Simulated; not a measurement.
Is this Al₄NiPd₃ structure stable?

The cell was found from a structure generator's guess, not taken from experiment.

Method: DFT PBE, scalar-relativistic, plane waves, PAW. Cutoff 420 eV, Γ-centred 6×6×12 mesh (8-atom cell), Gaussian smearing of 0.10 eV, no spin polarisation.

```
Al Ni Pd
1.0
     6.07328    0.00000    0.00000
     0.00000    6.07328    0.00000
     0.00000    0.00000    3.03035
Al Ni Pd
4 1 3
Direct
  0.26019 0.73981 0.00000
  0.26019 0.26019 0.00000
  0.73981 0.73981 0.00000
  0.73981 0.26019 0.00000
  0.50000 0.50000 0.50000
  0.50000 0.00000 0.50000
  0.00000 0.00000 0.50000
  0.00000 0.50000 0.50000
```

Energies over the elements count from the elements' standard structures at the same level, with no fitted energy shifts.

Q: These tests were run: energy against the elements; random kick, then relaxation without symmetry; phonons on a 1×1×2 q mesh; elastic tensor. What do they show?

A:

```
                                         test                         result
                  energy against the elements                  −0.80 eV/atom
random kick, then relaxation without symmetry                        returns
                    phonons on a 1×1×2 q mesh  no imaginary mode on the mesh
                               elastic tensor        least eigenvalue 49 GPa
```

It fails none of these tests. Whether a mixture of other phases lies lower isn't tested here.

Trial moments died out on the coarse mesh, so the last step has no spin; another magnetic start might hold. The kick test ran on a coarse mesh. The run for the phonons used a 6×6×12 k mesh and Fermi–Dirac smearing of 0.15 eV. The run for the elastic tensor used a 6×6×12 k mesh and Fermi–Dirac smearing of 0.15 eV.

Wall times, where recorded: PBE single point (2 runs, 8 atoms), 6.5 to 9.2 s each; PBE cell relaxation (8 atoms), 18 s; PBE elastic-constant run (8 atoms), 6.5 min; PBE phonon run, 6.8 min. They ran on 4 threads of Intel Xeon Platinum 8259CL (Skylake/Cascade Lake). Launch command: `dft run input.yaml --threads 4 --pin off --max-ram 8192MiB --backend cpu --events-out ev --progress --plain --runs-dir out`. Each time covers all that its run computed. The hosts were shared, so the times are rough. The program was a development build.
